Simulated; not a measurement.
# Calculated quadrupolar parameters for KY3F10

The cell is a diffraction structure from the COD whose atoms were relaxed with PBE, the cell held.

```
CELL_PARAMETERS angstrom
0.00000 5.77195 5.77195
5.77195 0.00000 5.77195
5.77195 5.77195 0.00000
ATOMIC_POSITIONS crystal
K 0.75000 0.75000 0.75000
K 0.25000 0.25000 0.25000
Y 0.24039 0.75961 0.75961
Y 0.75961 0.24039 0.75961
Y 0.75961 0.24039 0.24039
Y 0.24039 0.75961 0.24039
Y 0.75961 0.75961 0.24039
Y 0.24039 0.24039 0.75961
F 0.88752 0.88752 0.88752
F 0.66256 0.11248 0.11248
F 0.88752 0.88752 0.33744
F 0.11248 0.66256 0.11248
F 0.33744 0.88752 0.88752
F 0.11248 0.11248 0.11248
F 0.88752 0.33744 0.88752
F 0.11248 0.11248 0.66256
F 0.83195 0.50000 0.50000
F 0.83195 0.50000 0.16805
F 0.50000 0.83195 0.16805
F 0.50000 0.83195 0.50000
F 0.16805 0.50000 0.50000
F 0.50000 0.16805 0.50000
F 0.50000 0.16805 0.83195
F 0.16805 0.50000 0.83195
F 0.16805 0.83195 0.50000
F 0.50000 0.50000 0.83195
F 0.50000 0.50000 0.16805
F 0.83195 0.16805 0.50000
```

Sites (sets of like atoms) are named by element and the number of their first atom in this list.

Computed with an electronic-structure code: DFT, r2SCAN, plane waves and PAW, scalar-relativistic, 500 eV cutoff, Γ-centred 4×4×4 k-points, Fermi–Dirac smearing 0.02 eV.

V_zz is the principal component of the electric field gradient with the largest magnitude, η = (V_xx − V_yy)/V_zz and C_Q = eQV_zz/h.

³⁹K: I = 3/2, Q = 60.30 mb. Quadrupole moments are those of Pyykkö's year-2017 table.

(1) Give the quadrupolar parameters of the distinct sites.

Answers

(1) 

```tsv
site	atoms (order as listed)	first shell	V_xx, V_yy, V_zz (10²¹ V/m²)	η	C_Q (MHz)
K	1, 2	16 F at 2.75–3.20 Å	0.00, 0.00, 0.00	–	0
Y	3, 4, 5, 6, 7, 8	8 F at 2.20–2.36 Å	-2.20, -2.20, 4.40	0.00	–
F9	9, 10, 11, 12, 13, 14, …	3 Y at 2.36 Å, 1 K at 2.75 Å	0.98, 0.98, -1.96	0.00	–
F17	17, 18, 19, 20, 21, 22, …	2 Y at 2.20 Å, angle 149°; also 2 K at 3.20 Å	-1.62, -3.23, 4.85	0.33	–
```

An axis of threefold or higher order runs through Y and F9, so V_zz lies along it and η is zero. K sits on a cubic site, where every gradient vanishes. At F17 V_zz runs parallel to the line that joins its two neighbours (within 1°).

Y, F have no stable isotope with a ground-state quadrupole moment in the table, so no C_Q is given.

Without spin–orbit coupling (the program notes it for Y) the gradients can shift by some per cent, and by up to a factor of two, as the program warns.

The run behind this (28 atoms in its input) needed 78 s of wall time on one thread of Intel Xeon Platinum 8259CL (Skylake/Cascade Lake). The command was `dft run input.yaml --threads 1 --pin off --max-ram 3072MiB --backend cpu --events-out ev --progress --plain --runs-dir out`. The host was shared with other jobs. The program was a development build.
